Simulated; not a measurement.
All numbers below come from DFT PBE, scalar-relativistic, plane waves, PAW. All cells share a 420 eV cutoff and Γ-centred k meshes spaced at most about 0.3 Å⁻¹ (about 0.25 or finer for metals, 2π included). Spin is collinear.

These are static total energies at zero pressure.

Two relaxed structures of FeSb:

A. (parallel moments up to 1.4 μB)

```
Sb Fe
1.0
     4.02609    0.00000    0.00000
    -2.01305    3.48670    0.00000
     0.00000    0.00000    5.00416
Sb Fe
2 2
Direct
  0.33333 0.66667 0.25000
  0.66667 0.33333 0.75000
  0.00000 0.00000 0.00000
  0.00000 0.00000 0.50000
```

B. (parallel moments up to 2.2 μB)

```
Fe Sb
1.0
     5.41804    0.00000    0.00000
    -2.70902    4.69216    0.00000
     0.00000    0.00000    4.37197
Fe Sb
3 3
Cartesian
  2.7090 0.0000 0.0000
  1.3545 2.3461 0.0000
  -1.3545 2.3461 0.0000
  0.0000 3.1281 2.1860
  2.7090 1.5641 2.1860
  0.0000 0.0000 0.0000
```

Question: Which is lower in energy, and by how much?

Answer: A is lower, by 109 meV/atom. A has the nickel arsenide type, space group P6_3/mmc (No. 194), 17.6 Å³/atom and no gap on its mesh; B has the CoSn type, space group P6/mmm (No. 191), 18.5 Å³/atom and no gap. The denser one is the lower, and pressure would at first widen the difference. Even the lower one lies +0.03 eV/atom against the reference forms of the elements (uncorrected), so neither is stable at this level. In A, around Sb lie 6 Fe at 2.64 Å; around Fe lie 2 Fe at 2.50 Å and 6 Sb at 2.64 Å. In B, around Fe lie 6 Sb at 2.69–2.71 Å and 4 Fe at 2.71 Å; around Sb on a site of symmetry -6m2 lie 6 Fe at 2.69 Å and 3 Sb at 3.13 Å; around Sb on a site of symmetry 6/mmm lie 6 Fe at 2.71 Å. Origin: A, reached from a cell as deposited in COD, among other starts; B, invented. The lowest form computed is the arrangement of A with opposed moments near 1.7 μB (Cmcm), 21 meV/atom below it.

These runs have no spin–orbit coupling, which can matter for Sb. Another magnetic order may lie lower. Cells relaxed within their symmetry can be saddle points. Some candidate types were left out of the draw beforehand, so a known form may be missing.
